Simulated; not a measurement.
Input

```yaml
crystal:
  lattice:
    - [-1.5835621622, 1.2980929134, 1.1584838229]
    - [1.2980929134, -1.5835621622, 1.1584838229]
    - [2.8608120886, 2.8608120886, -1.6813212749]
  atoms:
    - { symbol: Be, position: [0.9583858667, 0.0416141333, 1.0] }
    - { symbol: Be, position: [0.7916141333, 0.2083858667, 0.5] }
hamiltonian:
  xc: pbe
  pseudopotentials:
    kind: paw
    paw:
      Be: "pseudopotentials/Be.paw"
basis:
  ecutwfc: 420
  fft_grid_basis: typed
kpoints:
  mp_grid: { grid: [30, 30, 15], shift: [0, 0, 0] }
magnetization:
  spin_polarized: false
scf:
  occupations: { method: fermi_dirac, width: 0.1 }
output:
  stress: true
```

and its output:

```
Engine: dft, x86_64-unknown-linux-gnu
Pseudopotentials: kind: paw
Pseudopotential: Be, paw, valence charge 2, recommended cutoff 420 eV (normal) 
Functional definition: PBE
  parameter kappa = 0.804
  parameter beta = 0.06672455060314922
  exchange = pbe_x(kappa = kappa, mu = beta*pi^2/3)
  correlation = pbe_c(beta = beta)
Crystal: 2 atoms, lattice volume = 17.718 Å³
Basis set: ecut = 420 eV, 313 PW (Γ)
Bands: 6, of which v1, the nominal top of the filled ones, is band 2 counted from 1 (1 counted from 0)
Symmetry: 4 space group operations
Space group: C2/c (ITA 15), of the structure as read, at distance tolerance 2.6e-5 Å
k-points: 3496 of 13500
Non-local potential: Be, projectors of the file, l = 0: 2, l = 1: 2, l = 2: 1
PAW form: soft (Blöchl's): semilocal exchange-correlation on the pseudo side does not see the compensation charge
PAW one-centre angular grid: Be, 110 points (default); XC on 64 Gauss nodes
Initial density: superposition of atomic densities (neutral atoms: chi_scale 0, normalization atom), corrected by the library's trained network
Initial wavefunctions: pseudopotential atomic-orbital guess
Functional: x = pbe(κ = 0.804, μ = 0.2195149727645171), c = pbe(β = 0.06672455060314922)
SCF iter   1: F=—  HF=-185.456647 eV  |F-HF|=—  |Δ(HF+E_count)|=         —  Δρ=6.87e-4  dr2=4.35e-5  ethr=1.77e-3  ⟨swp⟩=5.4  Hψ=183599  notcnv=0
SCF iter   2: F=—  HF=-185.456643 eV  |F-HF|=—  |Δ(HF+E_count)|=   3.69e-6  Δρ=4.19e-4  dr2=1.74e-5  ethr=1.09e-6  ⟨swp⟩=1.4  Hψ=50471  notcnv=0
iter 3 did not close the SCF: its close was put off for the readings that it lacked (scf_convergence_deferred on its scf_iter line)
SCF iter   3: F=-185.456637 eV  HF=-185.456637 eV  |F-HF|=1.48e-7  |Δ(HF+E_count)|=   6.82e-6  Δρ=1.80e-5  dr2=3.08e-8  ethr=4.35e-7  ⟨swp⟩=1.0  Hψ=20976  notcnv=0
iter 4 did not close the SCF: its close was put off for the readings that it lacked (scf_convergence_deferred on its scf_iter line)
SCF iter   4: F=-185.456637 eV  HF=-185.456637 eV  |F-HF|=9.28e-11  |Δ(HF+E_count)|=   1.57e-7  Δρ=2.69e-6  dr2=8.67e-10  ethr=7.70e-10  ⟨swp⟩=2.2  Hψ=27491  notcnv=0
iter 5 did not close the SCF: its close was put off for the readings that it lacked (scf_convergence_deferred on its scf_iter line)
SCF iter   5: F=-185.456637 eV  HF=-185.456637 eV  |F-HF|=1.42e-13  |Δ(HF+E_count)|=  8.11e-11  Δρ=5.36e-7  dr2=3.18e-11  ethr=2.17e-11  ⟨swp⟩=1.0  Hψ=20983  notcnv=0
SCF iter   6: F=-185.456637 eV  HF=-185.456637 eV  |F-HF|=1.14e-13  |Δ(HF+E_count)|=  6.25e-13  Δρ=1.58e-8  dr2=2.19e-14  ethr=1.00e-12  ⟨swp⟩=1.0  Hψ=52448  notcnv=0
SCF 1 converged in 6 iterations: F = -185.456637 eV  dr2 = 2.19e-14
SCF converged after 6 iterations
Free energy (F): -185.456637 eV
Harris-Foulkes:  -185.456637 eV  (|F-HF|=1.14e-13)
Internal energy: -185.452794 eV  (E = F + TS)
E sigma→0 (E₀):  -185.454715 eV
Entropy (-TS):   -0.003843 eV (-1.921 meV/atom)
Fermi energy:    7.152405 eV
--- Per-component energies (eV) ---
  E_band       = 9.523217
  E_kinetic    = 39.173910
  E_local      = 4.731689  (includes V_loc(G=0)·N_el)
  E_nonlocal   = 8.418746
  E_hartree    = 0.074208
  E_xc         = -38.518364
  E_vxc        = -40.260088  (∫ρ·V_xc dr)
  E_paw        = -118.952800  (= ΣΔE_a)
  E_vpaw       = -2.689455  (= ΣTr[D̂ρ^β])
  E_aug_tail   = -0.000001  (compensation charges beyond the density's cutoff)
  E_ewald      = -80.380181
  E_smearing   = -0.003843  (= −TS)
  E_closure    = 0.000000  (closes the sum)
  Σ components = -185.456637   (vs F -185.456637, Δ=0.00e0)
--- Stress (GPa, compression-positive) ---
      -11.758285      -0.553634      -0.171979
       -0.553634     -11.758285      -0.171979
       -0.171979      -0.171979     -11.190272
  P = ⅓ Tr σ = -11.5689 GPa (-115.689 kbar)
```

Run time: the PBE equation of state behind this (2 atoms in its input) took 42 s (wall time) on one thread (processor not recorded). The program was a development build.
